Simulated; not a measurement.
# ZrC: what a guessed cell relaxes into, part 2 of 2

Aim: relax a trial structure of ZrC and see where it ends.

DFT PBE, scalar-relativistic, plane waves, PAW. Earlier steps stand in the parts before.

## 4. Spin check on a coarse mesh

input.yaml

```yaml
crystal:
  lattice:
    - [3.2835593977, 0.0, 0.0]
    - [-1.6417796989, 2.8436458533, 0.0]
    - [0.0, 0.0, 2.9212250054]
  atoms:
    - { symbol: Zr, position: [0.6666666667, 0.3333333333, 0.0], spin: 1.0 }
    - { symbol: C, position: [0.3333333333, 0.6666666667, 0.5] }
basis:
  ecutwfc: 420
kpoints:
  mp_grid: { grid: [6, 6, 6] }
hamiltonian:
  xc: pbe
scf:
  occupations: { method: gaussian, width: 0.1 }
  lower_state_search: "off"
output:
  forces: true
  stress: true
  eigenvalues: true
  populations: true
magnetization:
  spin_polarized: true
```

Command:

```console
$ dft run input.yaml --threads 1 --pin off --max-ram 2560MiB --backend cpu --events-out ev --progress --plain --runs-dir out
```

Log (excerpt; [...] marks lines left out):

```text
[...]
SCF converged after 15 iterations
Magnetization: -0.0000 μB (8.0000 up, 8.0000 down)
Absolute magnetization: 0.0000 μB (∫|ρ↑−ρ↓|, with the PAW one-centre terms)
Spin contamination: 0.0000 ħ² per cell (⟨S²⟩ above its minimum at these occupations)
Per-site moments (μB) at R_I (Å): [(4.49756316100371e-8, 0.9871866761810218), (5.019870517869156e-7, 0.9871866761810218)]
Free energy (F): -4435.049776 eV
[...]
E sigma→0 (E₀):  -4435.048948 eV
Entropy (-TS):   -0.001658 eV (-0.829 meV/atom)
Fermi energy:    13.892859 eV
[...]
--- Forces (eV/Å), atoms counted from 1 ---
  atom   1  Zr     0.00000000     0.00000000     0.00000000
  atom   2  C      0.00000000     0.00000000     0.00000000
[...]
--- Stress (GPa, compression-positive) ---
       -0.088230      -0.000000       0.000000
       -0.000000      -0.088230       0.000000
        0.000000       0.000000      -0.314744
  P = ⅓ Tr σ = -0.1637 GPa (-1.637 kbar)
--- Band table (eV; the first three rows and the last of 56) ---
  k-point 0 ↑: bands = ["-34.2542", "-12.0662", "-12.0662", "-11.6349", "2.9947", "12.3308", "12.3308", "12.7310", "15.7448", "19.0790", "19.2288", "19.2288", "20.2088"]
[...]
--- Löwdin populations: 2 sites ---
  site symbol       q [e]    m [muB]
     0     Zr     11.2143    -0.0000
     1      C      4.7386     0.0000
  spilling = 0.002942 (of n_electrons = 16.000000)
```

Wall time 17 s (1 thread of Intel Xeon at 2.50GHz (Skylake/Cascade Lake), shared host); peak memory 0.32 GiB.

Site by site:

```
atom  Löwdin electrons
 Zr1             11.21
  C2              4.74
```

The same cell is solved with trial moments on Zr. The largest site moment that stays is 0.00 μB and the cell's total 0.00 μB. The workflow keeps spin only above 0.25 μB on a site, so the next run goes without spin.

## 5. Relaxation on the finer mesh

The end of the coarse run is made exact in the group found at a tolerance of 0.06 Å and reduced to its primitive cell.

input.yaml

```yaml
crystal:
  lattice:
    - [3.2835593977, 0.0, 0.0]
    - [-1.6417796989, 2.8436458533, 0.0]
    - [0.0, 0.0, 2.9212250054]
  atoms:
    - { symbol: Zr, position: [0.6666666667, 0.3333333333, 0.0] }
    - { symbol: C, position: [0.3333333333, 0.6666666667, 0.5] }
basis:
  ecutwfc: 420
kpoints:
  mp_grid: { grid: [18, 18, 18] }
hamiltonian:
  xc: pbe
scf:
  occupations: { method: gaussian, width: 0.1 }
output:
  forces: true
  stress: true
  eigenvalues: true
relax:
  adjacent_minimum: "off"
  f_tol: 0.01
  max_steps: 80
  cell: { stress_tol: 0.05 }
```

Command:

```console
$ dft run input.yaml --threads 1 --pin off --max-ram 2560MiB --backend cpu --events-out ev --progress --plain --runs-dir out
```

Log:

```text
Warning: RAYON_NUM_THREADS=1 ignored (pool sized by the plan → 1); use --threads N
[... 9 set-up lines as earlier in the session ...]
Crystal: 2 atoms, lattice volume = 27.276 Å³
Basis set: ecut = 420 eV, 549 PW (Γ), exchange–correlation on 48×48×40 points (8 copies of the dense FFT grid, shifted against one another)
Bands: 12, of which v1, the nominal top of the filled ones, is band 8 counted from 1 (7 counted from 0)
[... 1 set-up line as earlier in the session ...]
Space group: P-6m2 (ITA 187), of the structure as read, at distance tolerance 3.0e-5 Å
k-points: 370 of 5832 (time reversal used)
[... 8 set-up lines as earlier in the session ...]
SCF iter   1: F=—  HF=-4435.045153 eV  |F-HF|=—  |Δ(HF+E_count)|=         —  Δρ=7.24e-3  dr2=6.38e-3  ethr=1.77e-3  ⟨swp⟩=5.0  Hψ=22438  notcnv=0
preconditioner: auto → none  [metal: Δε(μ)=0.031 eV  Ē_g=7.907 eV  σ=0.100 eV  W_gap=0.17  n_scr=8 (ndim 8)  ℏωp=20.1 eV  f_vac=0.000  D(μ)=0.35/eV (n_scr^D=0)  sad-step TF]
SCF iter   2: F=—  HF=-4435.044811 eV  |F-HF|=—  |Δ(HF+E_count)|=   3.42e-4  Δρ=4.16e-3  dr2=2.19e-3  ethr=3.98e-5  ⟨swp⟩=1.0  Hψ=7416  notcnv=0
SCF iter   3: F=—  HF=-4435.045532 eV  |F-HF|=—  |Δ(HF+E_count)|=   7.21e-4  Δρ=5.99e-4  dr2=9.19e-5  ethr=1.37e-5  ⟨swp⟩=2.6  Hψ=6525  notcnv=0
SCF iter   4: F=—  HF=-4435.045536 eV  |F-HF|=—  |Δ(HF+E_count)|=   3.50e-6  Δρ=2.03e-4  dr2=7.51e-6  ethr=5.74e-7  ⟨swp⟩=2.6  Hψ=6602  notcnv=0
SCF iter   5: F=—  HF=-4435.045538 eV  |F-HF|=—  |Δ(HF+E_count)|=   1.95e-6  Δρ=3.57e-5  dr2=4.77e-7  ethr=4.69e-8  ⟨swp⟩=2.0  Hψ=5691  notcnv=0
SCF iter   6: F=-4435.045537 eV  HF=-4435.045538 eV  |F-HF|=3.32e-8  |Δ(HF+E_count)|=   8.05e-8  Δρ=1.37e-5  dr2=5.00e-8  ethr=6.25e-10  ⟨swp⟩=4.5  Hψ=15960  notcnv=0
SCF 1 converged in 6 iterations: F = -4435.045537 eV  dr2 = 5.00e-8
relax step   1: F+E_penalty+E_count = -4435.04553747 eV  Δ(F+E_penalty+E_count) = +0.000e0 eV  max|allowed force component| = 1.665e-16 eV/Å  Δτ_max = 0.0000 Å  P = -0.070 GPa  Ω = 27.276 Å³  (6 SCF iters, dr2 threshold 1.00e-7 eV, accepted)
Crystal: 2 atoms, lattice volume = 27.109 Å³
[... 2 set-up lines as earlier in the session ...]
iter 1 solved again at ethr=2.36e-5 eV; its pass at ethr=3.10e-3 eV (dr2=3.78e-3 eV) is discarded
SCF iter   1: F=—  HF=-4435.039883 eV  |F-HF|=—  |Δ(HF+E_count)|=         —  Δρ=3.82e-3  dr2=3.70e-3  ethr=2.36e-5  ⟨swp⟩=1.0  Hψ=32375  notcnv=0
preconditioner: auto → none  [metal: Δε(μ)=0.030 eV  Ē_g=7.916 eV  σ=0.100 eV  W_gap=0.17  n_scr=8 (ndim 8)  ℏωp=20.2 eV  f_vac=0.000  D(μ)=0.36/eV (n_scr^D=0)]
SCF iter   2: F=—  HF=-4435.038628 eV  |F-HF|=—  |Δ(HF+E_count)|=   1.26e-3  Δρ=1.19e-3  dr2=2.03e-4  ethr=2.31e-5  ⟨swp⟩=2.3  Hψ=6541  notcnv=0
SCF iter   3: F=—  HF=-4435.038608 eV  |F-HF|=—  |Δ(HF+E_count)|=   1.98e-5  Δρ=3.19e-4  dr2=1.08e-5  ethr=1.27e-6  ⟨swp⟩=2.3  Hψ=6174  notcnv=0
SCF iter   4: F=—  HF=-4435.038638 eV  |F-HF|=—  |Δ(HF+E_count)|=   3.04e-5  Δρ=1.62e-5  dr2=4.05e-8  ethr=6.78e-8  ⟨swp⟩=1.6  Hψ=5083  notcnv=0
iter 5 did not close the SCF: its close was put off for the readings that it lacked (scf_convergence_deferred on its scf_iter line)
SCF iter   5: F=-4435.038638 eV  HF=-4435.038638 eV  |F-HF|=8.24e-10  |Δ(HF+E_count)|=   3.16e-8  Δρ=2.87e-6  dr2=8.70e-10  ethr=2.53e-10  ⟨swp⟩=2.1  Hψ=7226  notcnv=0
SCF iter   6: F=-4435.038638 eV  HF=-4435.038638 eV  |F-HF|=1.09e-11  |Δ(HF+E_count)|=  9.01e-10  Δρ=3.54e-7  dr2=2.51e-11  ethr=5.44e-12  ⟨swp⟩=1.1  Hψ=13181  notcnv=0
SCF 2 converged in 6 iterations: F = -4435.038638 eV  dr2 = 2.51e-11
relax step   2: F+E_penalty+E_count = -4435.03863846 eV  Δ(F+E_penalty+E_count) = +6.899e-3 eV  max|allowed force component| = 7.401e-17 eV/Å  Δτ_max = 0.0000 Å  P = +0.181 GPa  Ω = 27.109 Å³  energy of the carried Pulay correction = +2.232e-4 eV  (6 SCF iters, dr2 threshold 2.00e-7 eV, rejected (line search))
Crystal: 2 atoms, lattice volume = 27.230 Å³
iter 1 solved again at ethr=1.03e-5 eV; its pass at ethr=3.10e-3 eV (dr2=1.65e-3 eV) is discarded
SCF iter   1: F=—  HF=-4435.048186 eV  |F-HF|=—  |Δ(HF+E_count)|=         —  Δρ=2.57e-3  dr2=1.68e-3  ethr=1.03e-5  ⟨swp⟩=1.0  Hψ=31497  notcnv=0
preconditioner: auto → none  [metal: Δε(μ)=0.033 eV  Ē_g=7.920 eV  σ=0.100 eV  W_gap=0.19  n_scr=8 (ndim 8)  ℏωp=20.1 eV  f_vac=0.000  D(μ)=0.31/eV (n_scr^D=0)]
SCF iter   2: F=—  HF=-4435.047608 eV  |F-HF|=—  |Δ(HF+E_count)|=   5.78e-4  Δρ=7.87e-4  dr2=9.27e-5  ethr=1.03e-5  ⟨swp⟩=2.2  Hψ=6626  notcnv=0
SCF iter   3: F=—  HF=-4435.047617 eV  |F-HF|=—  |Δ(HF+E_count)|=   8.99e-6  Δρ=2.08e-4  dr2=4.58e-6  ethr=5.80e-7  ⟨swp⟩=2.4  Hψ=6284  notcnv=0
SCF iter   4: F=—  HF=-4435.047620 eV  |F-HF|=—  |Δ(HF+E_count)|=   2.94e-6  Δρ=1.63e-5  dr2=4.28e-8  ethr=2.86e-8  ⟨swp⟩=1.7  Hψ=5430  notcnv=0
SCF iter   5: F=—  HF=-4435.047620 eV  |F-HF|=—  |Δ(HF+E_count)|=   1.54e-7  Δρ=2.15e-6  dr2=6.47e-10  ethr=2.67e-10  ⟨swp⟩=2.6  Hψ=6893  notcnv=0
SCF iter   6: F=—  HF=-4435.047620 eV  |F-HF|=—  |Δ(HF+E_count)|=  5.48e-10  Δρ=4.02e-7  dr2=2.45e-11  ethr=1.00e-12  ⟨swp⟩=6.5  Hψ=19449  notcnv=0
SCF iter   7: F=-4435.047620 eV  HF=-4435.047620 eV  |F-HF|=0.00e0  |Δ(HF+E_count)|=  1.82e-12  Δρ=5.23e-8  dr2=4.29e-13  ethr=1.00e-12  ⟨swp⟩=5.4  Hψ=16490  notcnv=0
SCF 3 converged in 7 iterations: F = -4435.047620 eV  dr2 = 4.29e-13
relax step   3: F+E_penalty+E_count = -4435.04761992 eV  Δ(F+E_penalty+E_count) = -2.082e-3 eV  max|allowed force component| = 1.203e-16 eV/Å  Δτ_max = 0.0000 Å  P = -0.034 GPa  Ω = 27.230 Å³  energy of the carried Pulay correction = +6.174e-5 eV  (7 SCF iters, accepted)
Crystal: 2 atoms, lattice volume = 27.222 Å³
iter 1 solved again at ethr=1.43e-8 eV; its pass at ethr=3.10e-3 eV (dr2=2.29e-6 eV) is discarded
SCF iter   1: F=—  HF=-4435.047622 eV  |F-HF|=—  |Δ(HF+E_count)|=         —  Δρ=9.85e-5  dr2=2.45e-6  ethr=1.43e-8  ⟨swp⟩=2.0  Hψ=29789  notcnv=0
preconditioner: auto → none  [metal: Δε(μ)=0.059 eV  Ē_g=7.917 eV  σ=0.100 eV  W_gap=0.32  n_scr=8 (ndim 8)  ℏωp=20.1 eV  f_vac=0.000  D(μ)=0.32/eV (n_scr^D=0)]
SCF iter   2: F=—  HF=-4435.047641 eV  |F-HF|=—  |Δ(HF+E_count)|=   1.96e-5  Δρ=2.94e-5  dr2=1.20e-7  ethr=1.43e-8  ⟨swp⟩=2.4  Hψ=6582  notcnv=0
iter 3 did not close the SCF: its close was put off for the readings that it lacked (scf_convergence_deferred on its scf_iter line)
SCF iter   3: F=-4435.047641 eV  HF=-4435.047641 eV  |F-HF|=2.17e-9  |Δ(HF+E_count)|=   9.08e-9  Δρ=7.86e-6  dr2=6.37e-9  ethr=7.53e-10  ⟨swp⟩=2.2  Hψ=6010  notcnv=0
iter 4 did not close the SCF: its close was put off for the readings that it lacked (scf_convergence_deferred on its scf_iter line)
SCF iter   4: F=-4435.047641 eV  HF=-4435.047641 eV  |F-HF|=1.00e-11  |Δ(HF+E_count)|=   2.36e-9  Δρ=3.86e-7  dr2=2.46e-11  ethr=3.98e-11  ⟨swp⟩=1.6  Hψ=5332  notcnv=0
iter 5 did not close the SCF: its close was put off for the readings that it lacked (scf_convergence_deferred on its scf_iter line)
SCF iter   5: F=-4435.047641 eV  HF=-4435.047641 eV  |F-HF|=0.00e0  |Δ(HF+E_count)|=  1.73e-11  Δρ=7.58e-8  dr2=5.94e-13  ethr=1.00e-12  ⟨swp⟩=1.3  Hψ=5132  notcnv=0
SCF iter   6: F=-4435.047641 eV  HF=-4435.047641 eV  |F-HF|=0.00e0  |Δ(HF+E_count)|=    0.00e0  Δρ=1.39e-8  dr2=1.73e-14  ethr=1.00e-12  ⟨swp⟩=1.0  Hψ=10372  notcnv=0
SCF 4 converged in 6 iterations: F = -4435.047641 eV  dr2 = 1.73e-14
relax step   4: F+E_penalty+E_count = -4435.04764107 eV  Δ(F+E_penalty+E_count) = -2.115e-5 eV  max|allowed force component| = 1.619e-16 eV/Å  Δτ_max = 0.0000 Å  P = +0.002 GPa  Ω = 27.222 Å³  energy of the carried Pulay correction = +7.240e-5 eV  (6 SCF iters, dr2 threshold 3.72e-8 eV, accepted)
[... 1 set-up line as earlier in the session ...]
iter 1 solved again at ethr=1.96e-7 eV; its pass at ethr=3.10e-3 eV (dr2=3.14e-5 eV) is discarded
SCF iter   1: F=—  HF=-4435.047566 eV  |F-HF|=—  |Δ(HF+E_count)|=         —  Δρ=2.42e-5  dr2=1.67e-8  ethr=1.96e-7  ⟨swp⟩=3.1  Hψ=34179  notcnv=0
eigensolver tolerance schedule: the retry pair's looser diagonalisation over-reported the residual by 1878.97 of it (diagonalisation noise at 0.13 of the residual, at the tolerance the schedule requests for it); recorded, not acted on — ethr = c·dr2/N_el stays at c = 1.0e-1
SCF iter   2: F=—  HF=-4435.047587 eV  |F-HF|=—  |Δ(HF+E_count)|=   2.10e-5  Δρ=1.23e-5  dr2=3.86e-9  ethr=1.04e-10  ⟨swp⟩=2.6  Hψ=7706  notcnv=0
SCF iter   3: F=—  HF=-4435.047587 eV  |F-HF|=—  |Δ(HF+E_count)|=   3.11e-8  Δρ=1.30e-6  dr2=1.66e-10  ethr=2.41e-11  ⟨swp⟩=2.0  Hψ=5924  notcnv=0
iter 4 did not close the SCF: its close was put off for the readings that it lacked (scf_convergence_deferred on its scf_iter line)
SCF iter   4: F=-4435.047587 eV  HF=-4435.047587 eV  |F-HF|=9.09e-13  |Δ(HF+E_count)|=  2.36e-10  Δρ=2.23e-7  dr2=5.85e-12  ethr=1.04e-12  ⟨swp⟩=2.3  Hψ=6430  notcnv=0
iter 5 did not close the SCF: its close was put off for the readings that it lacked (scf_convergence_deferred on its scf_iter line)
SCF iter   5: F=-4435.047587 eV  HF=-4435.047587 eV  |F-HF|=1.82e-12  |Δ(HF+E_count)|=  9.09e-13  Δρ=3.20e-8  dr2=1.41e-13  ethr=1.00e-12  ⟨swp⟩=1.0  Hψ=4440  notcnv=0
iter 6 did not close the SCF: its close was put off for the readings that it lacked (scf_convergence_deferred on its scf_iter line)
SCF iter   6: F=-4435.047587 eV  HF=-4435.047587 eV  |F-HF|=0.00e0  |Δ(HF+E_count)|=    0.00e0  Δρ=8.25e-9  dr2=1.59e-14  ethr=1.00e-12  ⟨swp⟩=1.0  Hψ=4440  notcnv=0
iter 7 did not close the SCF: its close was put off for the readings that it lacked (scf_convergence_deferred on its scf_iter line)
SCF iter   7: F=-4435.047587 eV  HF=-4435.047587 eV  |F-HF|=0.00e0  |Δ(HF+E_count)|=    0.00e0  Δρ=2.26e-9  dr2=8.58e-16  ethr=1.00e-12  ⟨swp⟩=1.0  Hψ=4440  notcnv=0
SCF iter   8: F=-4435.047587 eV  HF=-4435.047587 eV  |F-HF|=9.09e-13  |Δ(HF+E_count)|=    0.00e0  Δρ=4.42e-10  dr2=3.94e-17  ethr=1.00e-12  ⟨swp⟩=2.0  Hψ=12883  notcnv=0
SCF 5 converged in 8 iterations: F = -4435.047587 eV  dr2 = 3.94e-17
relax step   5: F+E_penalty+E_count = -4435.04758730 eV  Δ(F+E_penalty+E_count) = +5.377e-5 eV  max|allowed force component| = 8.327e-17 eV/Å  Δτ_max = 0.0000 Å  P = -0.001 GPa  Ω = 27.222 Å³  stress off target by 6.20e-3 GPa  SCF on the basis re-selected at this cell (its energy is not comparable with the rows above)  (8 SCF iters)
basis re-selected at this cell: Δ(F+E_penalty+E_count) = +5.377e-5 eV, ΔP = -0.003 GPa vs the last step (what re-selecting the basis moved, of the pressure what is left beyond the Pulay correction that the steps carried, after the strain that the cell walked since its last selection, with what the two solves' SCF thresholds leave and, on support functions, any second-order correction that the steps lacked; it is no measure of the basis error at this ecutwfc). This SCF's stress stands 6.20e-3 GPa from its target on what of the cell is left free (relax.cell.stress_tol is 5.00e-2 GPa) and its largest allowed force component is 8.33e-17 eV/Å (relax.f_tol is 1.00e-2 eV/Å): within both
SCF converged after 8 iterations
Free energy (F): -4435.047587 eV
Harris-Foulkes:  -4435.047587 eV  (|F-HF|=9.09e-13)
Internal energy: -4435.045991 eV  (E = F + TS)
E sigma→0 (E₀):  -4435.046789 eV
Entropy (-TS):   -0.001596 eV (-0.798 meV/atom)
Fermi energy:    14.000623 eV
--- Per-component energies (eV) ---
  E_band       = -60.068855
  E_kinetic    = 421.585062
  E_local      = -639.376465  (includes V_loc(G=0)·N_el)
  E_nonlocal   = 105.286398
  E_hartree    = 194.951163
  E_xc         = -210.702383
  E_vxc        = -251.813923  (∫ρ·V_xc dr)
  E_paw        = -3052.178055  (= ΣΔE_a)
  E_vpaw       = -85.652280  (= ΣTr[D̂ρ^β])
  E_aug_tail   = 0.000030  (compensation charges beyond the density's cutoff)
  E_ewald      = -1254.611740
  E_smearing   = -0.001596  (= −TS)
  E_closure    = -0.000000  (closes the sum)
  Σ components = -4435.047587   (vs F -4435.047587, Δ=0.00e0)
--- Forces (eV/Å), atoms counted from 1 ---
  atom   1  Zr    -0.00000000     0.00000000     0.00000000
  atom   2  C      0.00000000     0.00000000     0.00000000
  max |Σ_I F_I| component: 4.26e-16 eV/Å
--- Stress (GPa, compression-positive) ---
       -0.004181      -0.000000       0.000000
       -0.000000      -0.004181       0.000000
        0.000000       0.000000       0.006198
  P = ⅓ Tr σ = -0.0007 GPa (-0.007 kbar)
--- Band table (eV; the first three rows and the last of 370) ---
  k-point 0: bands = ["-34.2173", "-12.0214", "-12.0214", "-11.6215", "3.0256", "12.4173", "12.4173", "12.7614", "15.6976", "19.1885", "19.2341", "19.2341"]
  k-point 1: bands = ["-34.2134", "-12.0177", "-12.0177", "-11.6613", "3.0884", "12.4485", "12.4485", "12.7355", "15.6845", "18.8183", "18.8183", "19.2566"]
  k-point 2: bands = ["-34.2021", "-12.0071", "-12.0071", "-11.7745", "3.2718", "12.5397", "12.5397", "12.6031", "15.7338", "18.1118", "18.1118", "19.4457"]
  k-point 369: bands = ["-33.9988", "-12.6071", "-12.3765", "-12.3211", "5.0883", "9.5793", "10.9898", "14.2440", "15.5580", "19.9182", "20.0370", "21.7592"]
--- Relaxed structure (4 steps of the walk, 3 accepted, 1 SCFs on fresh bases) ---
  F+E_penalty+E_count = -4435.04758730 eV   max|allowed force component| = 8.327e-17 eV/Å   (the final SCF, on the basis selected at the relaxed cell)
  cell:  # Å, volume = 27.2220 Å³
    - [3.269757581278375, 2.8746180588340152e-11, 0.0]
    - [-1.6348787906640825, 2.831693129589461, 0.0]
    - [0.0, 0.0, 2.94007101359497]
  atoms:
    - { symbol: Zr, position: [0.6666666666666666, 0.3333333333333333, 0.0] }
    - { symbol: C, position: [0.33333333333333337, 0.6666666666666666, 0.5] }
```

Run time: 3.7 min. Hardware: 1 thread of Intel Xeon at 2.50GHz (Skylake/Cascade Lake), shared host; peak memory 0.49 GiB.

Relaxation path:

```
step  energy from step 1 (eV/cell)  largest force component (eV/Å)  pressure (GPa)  volume (Å³)
   1                        0.0000                          0.0000           -0.07        27.28
   2                        0.0069                          0.0000            0.18        27.11
   3                       -0.0021                          0.0000           -0.03        27.23
   4                       -0.0021                          0.0000            0.00        27.22
   5                       -0.0021                          0.0000            0.00        27.22
```

Step 1 is the start. Step 5 repeats the geometry before it on a plane-wave basis chosen anew for that cell, so its energy need not be comparable with the rows above. Step 2 was tried and not accepted.

|  | before | after | change |
| --- | --- | --- | --- |
| a (Å) | 3.284 | 3.270 | -0.4 % |
| b (Å) | 3.284 | 3.270 | -0.4 % |
| c (Å) | 2.921 | 2.940 | +0.6 % |
| volume (Å³/atom) | 13.64 | 13.61 | -0.2 % |
| shortest distance (Å) | 2.393 | 2.393 | 0.0 % |
| space group (0.01 Å) | P-6m2 | P-6m2 | same |

The run keeps the 12 symmetry operations of the start, so it could not have lowered the symmetry.

## 6. A further run, with the input changed

input.yaml

```yaml
crystal:
  lattice:
    - [3.2697575813, 0.0, 0.0]
    - [-1.6348787907, 2.8316931296, 0.0]
    - [0.0, 0.0, 2.9400710136]
  atoms:
    - { symbol: Zr, position: [0.6666666667, 0.3333333333, 0.0] }
    - { symbol: C, position: [0.3333333333, 0.6666666667, 0.5] }
basis:
  ecutwfc: 420
kpoints:
  mp_grid: { grid: [18, 18, 18] }
hamiltonian:
  xc: pbe
  hubbard: { sites: [{ species: Zr, l: d, u_eff: 20.0 }] }
scf:
  occupations: { method: gaussian, width: 0.1 }
  max_iter: 100
output:
  forces: true
  eigenvalues: true
  stress: true
```

Command:

```console
$ dft run input.yaml --threads 1 --pin off --max-ram 2560MiB --backend cpu --events-out ev --progress --plain --runs-dir out
```

Log (excerpt; [...] marks lines left out):

```text
Warning: RAYON_NUM_THREADS=1 ignored (pool sized by the plan → 1); use --threads N
Zr: projections on atomic orbitals take those of the free atom [Ar 3d10] 4s2 4p6 4d2 5s2, of charge +0.00 (hamiltonian.pseudopotentials.projection_atoms); the dataset's partial waves leave at most 4.4e-6 of an orbital's norm unspanned inside its sphere
C: projections on atomic orbitals take those of the free atom [He] 2s2 2p2, of charge +0.00 (hamiltonian.pseudopotentials.projection_atoms); the dataset's partial waves leave at most 3.7e-9 of an orbital's norm unspanned inside its sphere
[...]
[... 4 set-up lines as earlier in the session ...]
[...]
Crystal: 2 atoms, lattice volume = 27.222 Å³
[...]
the search or the solves at the SCF's close seem to have found levels that the self-consistency loop had missed (the run counts 1). By its estimate they hold under 1e-12 electrons; where the run keeps them, the occupations were computed again with them
[...]
SCF converged after 10 iterations
Free energy (F): -4418.349169 eV
[...]
E sigma→0 (E₀):  -4418.349169 eV
Fermi energy:    18.517183 eV
[...]
--- Forces (eV/Å), atoms counted from 1 ---
  atom   1  Zr    -0.00000000    -0.00000000     0.00000000
  atom   2  C     -0.00000000    -0.00000000     0.00000000
[...]
--- Stress (GPa, compression-positive) ---
       40.336110      -0.000000       0.000000
       -0.000000      40.336110       0.000000
        0.000000       0.000000      48.481865
  P = ⅓ Tr σ = 43.0514 GPa (430.514 kbar)
--- Band table (eV; the first three rows and the last of 370) ---
  k-point 0: bands = ["-36.1362", "-13.8145", "-13.8145", "-13.3427", "4.2603", "16.6773", "16.6773", "17.5261", "19.5082", "21.1229", "21.3207", "21.3207"]
[...]
Occupation matrices written to <dir>
```

Run time: 83 s. Hardware: 1 thread of Intel Xeon at 2.50GHz (Skylake/Cascade Lake), shared host; peak memory 0.5 GiB.

## 7. A look at that input

The program finished normally. It gives a pressure of 43 GPa, far from the sound run.

In the input, hamiltonian.hubbard.sites is [{species: Zr, l: d, u_eff: 20.0}]. The U is far outside the few eV that correlated shells need; it reshapes the shell's occupations.

The way back: delete hamiltonian.hubbard.sites.

```
    run     ending                                        energy change  pressure (GPa)  gap (eV)  force (eV/Å)  cycles     time
 step 5  converged                                                    0             0.0      0.00          0.00       -  3.7 min
altered  converged  +8.35 eV/atom (U changed: no physical gain or loss)            43.1      1.98          0.00      10     83 s
```

Changing the Hubbard U moves the energy by +8.35 eV/atom, and the pressure goes from 0.0 to 43.1 GPa and a gap of 1.98 eV opens on the mesh. The U term adds an energy of its own, so the shift says nothing about which run is better. U shifts the shell's levels, filled ones down and empty ones up, which widens the gap here.

## 8. Results

What follows sums up all 2 parts. Changes of volume or cell count from the first structure of part 1.

```
                              quantity                                                                       value
symmetry at the end (tolerance 0.05 Å)                                                 space group P-6m2 (No. 187)
                     conventional cell  a = 3.270 Å, b = 3.270 Å, c = 2.940 Å, α = 90.00°, β = 90.00°, γ = 120.00°
                                volume                                                               13.61 Å³/atom
              energy over the elements                                                               -0.13 eV/atom
                       gap on the mesh                                                                none (metal)
```

In words: The space group P-6m2 (No. 187) is kept, and the volume per atom shrinks by 18.3 % from the first guess. A negative formation energy is needed for stability but isn't enough; other structures and compounds were not set against it here. No finished test with a distortion of lower symmetry is shown, so the end may be a saddle point. Other magnetic orders were not searched.

Counted by bands, a gap of 0.03 eV stays open on the mesh in one run that reads as metallic: the smearing reaches across it.
